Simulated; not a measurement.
The elements of this relaxed trial crystal are hidden behind letters.

```
lattice vectors (Å)
  -2.1004    2.1004    4.2111
   2.1004   -2.1004    4.2111
   2.1004    2.1004   -4.2111
fractional positions
X 0.5000 0.5000 0.0000
Z 0.2500 0.7500 0.5000
Z 0.7500 0.2500 0.5000
Z 0.0000 0.0000 0.0000
Q 0.5000 0.0000 0.5000
Q 0.0000 0.5000 0.5000
Q 0.2337 0.2337 0.0000
Q 0.7663 0.7663 0.0000
```

Method: DFT PBE, scalar-relativistic, plane waves, PAW. Plane waves to 420 eV, a 12×12×12 mesh through Γ for the 8-atom cell and 0.10 eV Gaussian smearing; no spin polarisation.

```
Space group                                 : I4/mmm (No. 139)
Conventional cell                           : a = 4.201 Å, c = 8.422 Å
Volume per atom                             : 9.29 Å³
Density                                     : 7.10 g/cm³
Formation energy                            : −0.84 eV/atom
Gap on the 12×12×12 mesh of the 8-atom cell : 0 eV (a metal)
```

Energies are uncorrected and count from the elements' standard states at the same level.

Question: X is a d-block element of period 6, Z is a p-block element of period 3 and Q is a p-block element of period 2. Which elements are they?

Answer: X = Ta, Z = Al, Q = N, so the formula is TaAl3N4. Density times volume gives a mean mass of 7.10 × 9.29/1.6605 = 39.7 u per atom, and this set has 39.7 u. Ta is surrounded by 4 N at 2.10 Å, 2 N at 2.24 Å and 12 Al at 2.97 Å; Al on a site of symmetry -4m2 has 6 N at 2.10–2.11 Å, 8 Al at 2.97 Å and 4 Ta at 2.97 Å; around N on a site of symmetry mmm lie 2 Ta at 2.10 Å and 4 Al at 2.10–2.11 Å; 2 more sites not described. Other sets within the hints have nearly the same mass, so mass alone doesn't settle it; this one was computed.

These runs have no spin–orbit coupling, which can matter for Ta. A structure relaxed within its symmetry needn't be a true minimum. Another cell of TaAl3N4 relaxed alike, in P-3m1, lies 133 meV/atom lower, so this cell isn't the stable form at this level.

Wall-clock times with 8 atoms in the input, where recorded: PBE single point (3 runs), 11 to 46 s each; PBE cell relaxation (3 runs), 1.7 to 3.6 min each. They ran on one thread of Intel Xeon at 2.5 GHz (Skylake/Cascade Lake). Launch command: `dft run input.yaml --threads 1 --pin off --max-ram 2560MiB --backend cpu --events-out ev --progress --plain --runs-dir out`. The times give a sense of scale, and aren't a controlled comparison. The hosts were shared, so the times are rough. The program was a development build.
